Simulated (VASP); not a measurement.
**MgTe in VASP 6.6.1, single-point calculation**

INCAR

```
EDIFF = 1E-7
NELM = 86
NBANDS = 11
IBRION = -1
GGA = CA
SIGMA = 0.01
LCHARG = .FALSE.
LWAVE = .FALSE.
PREC = Accurate
ISMEAR = 0
LREAL = .FALSE.
ISIF = 2
NSW = 0
LASPH = .TRUE.
ENCUT = 600
```

KPOINTS

```
KPOINTS created by Atomic Simulation Environment
0
Gamma
8 8 8
0 0 0
```

POSCAR

```
Mg Te
 1.0000000000000000
    -0.0000000000000000    2.9754042771491207    2.9754042771491207
     2.9754042771491207   -0.0000000000000000    2.9754042771491207
     2.9754042771491207    2.9754042771491207    0.0000000000000000
 Mg  Te
   1   1
Cartesian
 -0.0000000000000000 -0.0000000000000000  0.0000000000000000
  2.9754042771491203  2.9754042771491203  2.9754042771491203
```

The recommended LDA PAW datasets give the neutral cell 8 valence electrons.

Command

```
mpirun -np 1 vasp_std
```

Task: How does this run end, and what does it give?

Result: It converged. Results: gap between bands v and c on the k mesh 0.34 eV; least direct gap on the k mesh 2.01 eV; pressure -2.7 GPa. Band v is the last that the valence electrons fill when counted band by band, and c is the next.

OSZICAR

```
N       E                     dE             d eps       ncg     rms          rms(c)
DAV:   1     0.219583339296E+02    0.21958E+02   -0.32428E+03   638   0.623E+02
DAV:   2    -0.607497844367E+01   -0.28033E+02   -0.26830E+02   788   0.859E+01
DAV:   3    -0.753540525325E+01   -0.14604E+01   -0.14574E+01   819   0.211E+01
DAV:   4    -0.755131959464E+01   -0.15914E-01   -0.15914E-01   747   0.261E+00
DAV:   5    -0.755159682631E+01   -0.27723E-03   -0.27723E-03   767   0.345E-01    0.329E+00
DAV:   6    -0.735514352554E+01    0.19645E+00   -0.28736E-01   703   0.184E+00    0.215E+00
DAV:   7    -0.730922946143E+01    0.45914E-01   -0.18002E-01   701   0.149E+00    0.803E-01
DAV:   8    -0.730688857143E+01    0.23409E-02   -0.82691E-03   692   0.455E-01    0.246E-01
DAV:   9    -0.730681852777E+01    0.70044E-04   -0.46430E-04   743   0.115E-01    0.720E-02
DAV:  10    -0.730681123494E+01    0.72928E-05   -0.32205E-05   707   0.273E-02    0.336E-02
DAV:  11    -0.730681015907E+01    0.10759E-05   -0.70294E-06   736   0.109E-02    0.181E-02
DAV:  12    -0.730681005370E+01    0.10537E-06   -0.24932E-07   701   0.274E-03    0.765E-03
DAV:  13    -0.730681002548E+01    0.28225E-07   -0.81232E-08   379   0.112E-03
   1 F= -.73068100E+01 E0= -.73068100E+01  d E =-.207491E-51
```

Standard output (part)

```
POSCAR found type information on POSCAR MgTe
 POSCAR found :  2 types and       2 ions
 LDA part: xc-table for (Slater(with rela. corr.)+CA(PZ))
 , standard interpolation
 POSCAR, INCAR and KPOINTS ok, starting setup
 WAVECAR not read
 entering main loop
```

On sound settings LDA gives a gap of 0.34 eV on its mesh and a pressure of -2.7 GPa for the intended cell.

The VASP run behind this (2 atoms in its input) took 19 s of wall time on one MPI rank of Intel Xeon Platinum 8488C. The host was shared, so the time is rough.
